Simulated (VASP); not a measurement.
# Sn: relaxation of the cell

Sn, Fd-3m (no. 227), 2 atoms in the cell. AM05; PAW potentials Sn_d_GW (PBE set).

What the run is for: choice of potentials; Relaxation passes: 2.

## Input

INCAR.step1:
```
GGA = AM ; ISMEAR = 1
SIGMA = 0.1 ; LWAVE = False
LCHARG = False ; NSW = 60
PREC = Accurate ; LASPH = True
LREAL = False ; ALGO = Normal
EDIFF = 1E-7 ; NELM = 120
GGA_COMPAT = False ; IBRION = 2
ISIF = 3 ; EDIFFG = -0.005
NELMIN = 4 ; ENCUT = 500
```

INCAR.step3, as INCAR.step1 but for:
```
- NSW = 60
- IBRION = 2
- ISIF = 3
- EDIFFG = -0.005
- NELMIN = 4
+ ISIF = 2
```

KPOINTS:
```
k-points
0
Gamma
  9 9 9
```

POSCAR.step1:
```
Sn
1.0
    0.0000000000      3.2333428000      3.2333428000
    3.2333428000      0.0000000000      3.2333428000
    3.2333428000      3.2333428000      0.0000000000
Sn
2
Direct
    0.7500000000      0.7500000000      0.7500000000
    0.5000000000      0.5000000000      0.5000000000
```

Commands (each step's output is kept before the next begins):
```
cat potpaw_PBE.64/Sn_d_GW/POTCAR > POTCAR
cp INCAR.step1 INCAR
cp POSCAR.step1 POSCAR
mpirun -np 1 vasp_std > vasp.out
cp CONTCAR POSCAR
mpirun -np 1 vasp_std > vasp.out
cp CONTCAR POSCAR
cp INCAR.step3 INCAR
mpirun -np 1 vasp_std > vasp.out
```

## Result

- Volume (A^3): 70.377
- Pressure left (GPa): 0.00
- Ionic steps: 4
- SCF steps in all: 58

Ionic steps (each pass sets up its plane waves anew for its first cell):

| Pass | Step | Energy (eV) | Volume (A^3/atom) | Pressure (GPa) | SCF steps |
|---|---|---|---|---|---|
| 1 | 1 | -7.91868 | 33.8030 | 1.75 | 13 |
| 1 | 2 | -7.93177 | 35.6402 | -0.47 | 10 |
| 1 | 3 | -7.93313 | 35.1883 | -0.00 | 9 |
| 2 | 4 | -7.93367 | 35.1883 | -0.00 | 13 |

The volume after each pass is 35.1883, 35.1883 A^3/atom.

VASP 6.6.1 took 133 s on 1 core (Intel Xeon 6975P-C (Granite Rapids)), a shared host.
